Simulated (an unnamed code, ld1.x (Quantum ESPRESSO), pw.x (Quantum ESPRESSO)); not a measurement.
# zirconium (Zr): does the RRKJ potential hold in the solid?

- Element: Zr
- Generator: ld1.x (Quantum ESPRESSO) 7.5
- Type: norm-conserving RRKJ (Kleinman–Bylander form)
- Functional: PBE
- Relativity: scalar-relativistic
- Frozen core: [Kr]
- Valence charge: 4
- Reference configuration: 4d2 5s2 5p0
- Partial waves: 5p (bound, empty): rc 4.20 bohr; 4d (bound): rc 2.30 bohr; 5s (bound): rc 2.25 bohr
- Local potential: the s channel
- Core correction: a·sin(br)/r model core inside 2.15 bohr
- rho0: 0.01

Atomic tests: cutoffs needed: 25 Ry and 40 Ry (the cutoffs (Ry, on a coarse ladder) from which the occupation-weighted sum of valence levels, in a spherical-Bessel basis at the reference potential, stays within 10 and 1 mRy of its value at 400 Ry); ghost test: no extra level below or beside the all-electron valence levels (p, d, s, f tested) (spherical-Bessel basis up to 400 Ry, 20 bohr box); largest excitation error: -307 meV (all-electron minus pseudo) for 4d1 5s0 5p0, out of 7 test configurations.

Crystal test: bcc Zr in pw.x 7.5, no spin, 13³ k-points, Fermi–Dirac smearing 0.01 Ry, cutoffs 50/200 Ry. The lattice is a test structure that the element need not adopt, and mesh and smearing are coarse.

pw.x input:

```
&control
  calculation='scf', prefix='x', pseudo_dir='./', outdir='./tmp', tstress=.true., disk_io='none'
/
&system
  ibrav=0, nat=1, ntyp=1, ecutwfc=50, ecutrho=200, nbnd=9,
  occupations='smearing', smearing='fd', degauss=0.01
/
&electrons
  conv_thr=1e-09, mixing_beta=0.4, electron_maxstep=70
/
ATOMIC_SPECIES
Zr 1.0 Zr.UPF
CELL_PARAMETERS angstrom
  -1.79344322 1.79344322 1.79344322
  1.79344322 -1.79344322 1.79344322
  1.79344322 1.79344322 -1.79344322
ATOMIC_POSITIONS crystal
Zr 0.0000 0.0000 0.0000
K_POINTS automatic
13 13 13 0 0 0
```

```bash
pw.x < Zr.scf.in > Zr.scf.out
```

Task: How does the run end?

Result: It converges; the pressure is 0.08 GPa against -0.34 GPa from all-electron LAPW. The largest radius (4.20 bohr) exceeds half the bond length (2.93 bohr), so the spheres overlap, which is one possible source of error among others. The logarithmic derivative shows an extra or strongly shifted pseudo pole above the reference energy (s near 0.82 Ry). The log shows:

```
     using ibrav=0 with symmetry is DISCOURAGED, use correct ibrav instead
     lattice parameter (alat)  =       5.8701  a.u.
     unit-cell volume          =     155.7111 (a.u.)^3
     number of electrons       =         4.00
     number of Kohn-Sham states=            9
     kinetic-energy cutoff     =      50.0000  Ry
     charge density cutoff     =     200.0000  Ry
     scf convergence threshold =      1.0E-09
     Exchange-correlation= PBE
     number of k points=    84  Fermi-Dirac smearing, width (Ry)=  0.0100
     iteration #  1     ecut=    50.00 Ry     beta= 0.40
     total energy              =      -8.47411022 Ry
     estimated scf accuracy    <       0.01336847 Ry
     iteration #  2     ecut=    50.00 Ry     beta= 0.40
     total energy              =      -8.47330777 Ry
     estimated scf accuracy    <       0.00253815 Ry
     iteration #  3     ecut=    50.00 Ry     beta= 0.40
     total energy              =      -8.47377140 Ry
     estimated scf accuracy    <       0.00003117 Ry
     iteration #  4     ecut=    50.00 Ry     beta= 0.40
     total energy              =      -8.47376996 Ry
     estimated scf accuracy    <       0.00002358 Ry
     iteration #  5     ecut=    50.00 Ry     beta= 0.40
     total energy              =      -8.47377372 Ry
     estimated scf accuracy    <       0.00000017 Ry
     iteration #  6     ecut=    50.00 Ry     beta= 0.40
     the Fermi energy is     8.0178 ev
!    total energy              =      -8.47377384 Ry
     estimated scf accuracy    <          3.0E-10 Ry
     smearing contrib. (-TS)   =      -0.00857136 Ry
     The total energy is F=E-TS. E is the sum of the following terms:
     one-electron contribution =       5.10004490 Ry
     hartree contribution      =       0.02634595 Ry
     xc contribution           =      -5.00119291 Ry
     ewald contribution        =      -8.59040042 Ry
     convergence has been achieved in   6 iterations
          total   stress  (Ry/bohr**3)                   (kbar)     P=        0.81
     Message from routine punch:
     Nothing written, as per user request (disk_io='none')
```

One of the runs behind this took 1.2 s of wall time on one thread of Arm Neoverse V2. The machine was shared with other jobs, which can slow a run.
